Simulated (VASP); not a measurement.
# GaI₃: screened Coulomb integrals of an active space by constrained RPA

GaI₃, molecule in box, 4 atoms in the cell. PBE, constrained RPA for the effective Coulomb interaction; PAW potentials I_GW, Ga_d_GW (PBE set).

Room added around the molecule (Å): 8; Target states: HOMO-2 to LUMO+1; Empty bands asked for: 438; Cutoff of the response function (eV): 80.

## Input

INCAR.step1:
```
ENCUT    = 420            # plane-wave cutoff, eV
PREC     = Accurate       # precision mode
ISMEAR   = -1             # smearing method
SIGMA    = 0.02           # smearing width, eV
LASPH    = T              # aspherical terms in the spheres
EDIFF    = 1E-7           # SCF threshold, eV
GGA      = PE             # functional
ALGO     = Normal         # electronic algorithm
NELM     = 150            # most SCF steps
LWAVE    = T              # write WAVECAR
LCHARG   = F              # write CHGCAR
```

INCAR.step2, as INCAR.step1 but for:
```
- NELM = 150
+ NELM = 40
+ NELMIN = 12
+ NBANDS = 455
+ LOPTICS = T
```

INCAR.step3:
```
SYSTEM = GaI3
ENCUT = 420 ; PREC = Accurate
ISMEAR = -1 ; SIGMA = 0.02
LASPH = .True. ; GGA = PE
ALGO = CRPA ; NBANDS = 456
ENCUTGW = 80 ; PRECFOCK = Fast
LOCALIZED_BASIS = BLOCH ; LWAVE = .False.
LCHARG = .False. ; NCRPA_BANDS = 15 16 17 18 19
NTARGET_STATES = 15 16 17 18 19
```

KPOINTS:
```
k-points
0
Gamma
  1 1 1
```

POSCAR:
```
GaI3
1.0
   10.9700000000      0.0000000000      0.0000000000
    0.0000000000     12.1400000000      0.0000000000
    0.0000000000      0.0000000000     10.9400000000
I Ga
3 1
Direct
    0.6354284400      0.4746252100      0.6344789800
    0.3645715600      0.3294851800      0.4041864700
    0.4538696400      0.6705148200      0.3655210200
    0.4846262600      0.4915362400      0.4680621600
```

Commands (each step's output is kept before the next begins):
```
cat potpaw_PBE.64/I_GW/POTCAR potpaw_PBE.64/Ga_d_GW/POTCAR > POTCAR
cp INCAR.step1 INCAR
mpirun -np 4 vasp_std > vasp.out
cp INCAR.step2 INCAR
mpirun -np 4 vasp_std > vasp.out
cp INCAR.step3 INCAR
mpirun -np 4 vasp_std > vasp.out
```

## Result

- Screened Coulomb integral, mean over all pairs of target states (eV): 4.69
- Bare Coulomb integral, mean over all pairs (eV): 5.81

Target levels:

| Band | Energy (eV) | Occupation |
|---|---|---|
| 15 | -6.13 | 1.00 |
| 16 | -6.13 | 1.00 |
| 17 | -5.80 | 1.00 |
| 18 | -2.58 | 0.00 |
| 19 | -1.85 | 0.00 |

Screened density-density integrals (eV):

| Band | 15 | 16 | 17 | 18 | 19 |
|---|---|---|---|---|---|
| 15 | 5.49 | 4.26 | 4.61 | 4.55 | 4.60 |
| 16 | 4.26 | 5.48 | 4.61 | 4.54 | 4.59 |
| 17 | 4.61 | 4.61 | 4.94 | 4.55 | 4.43 |
| 18 | 4.55 | 4.54 | 4.55 | 4.85 | 4.80 |
| 19 | 4.60 | 4.59 | 4.43 | 4.80 | 5.30 |

Screened exchange integrals (eV):

| Band | 15 | 16 | 17 | 18 | 19 |
|---|---|---|---|---|---|
| 15 | 5.49 | 0.61 | 0.15 | 0.10 | 0.25 |
| 16 | 0.61 | 5.48 | 0.15 | 0.10 | 0.25 |
| 17 | 0.15 | 0.15 | 4.94 | 0.11 | 0.04 |
| 18 | 0.10 | 0.10 | 0.11 | 4.85 | 0.36 |
| 19 | 0.25 | 0.25 | 0.04 | 0.36 | 5.30 |

Bare density-density integrals (eV):

| Band | 15 | 16 | 17 | 18 | 19 |
|---|---|---|---|---|---|
| 15 | 7.25 | 4.90 | 5.69 | 5.56 | 5.53 |
| 16 | 4.90 | 7.24 | 5.70 | 5.56 | 5.53 |
| 17 | 5.69 | 5.70 | 6.19 | 5.55 | 5.27 |
| 18 | 5.56 | 5.56 | 5.55 | 6.21 | 6.26 |
| 19 | 5.53 | 5.53 | 5.27 | 6.26 | 7.26 |

Limits: bands 15 and 16 have equal energies, and equal levels are mixed arbitrarily, so single integrals with them aren't fixed; another level lies only 0.02 eV from the targets, so small changes of the settings can swap it in.

VASP 6.6.1 took 193 s on 4 cores (AMD EPYC 9R45 (Zen 5)), a shared host.
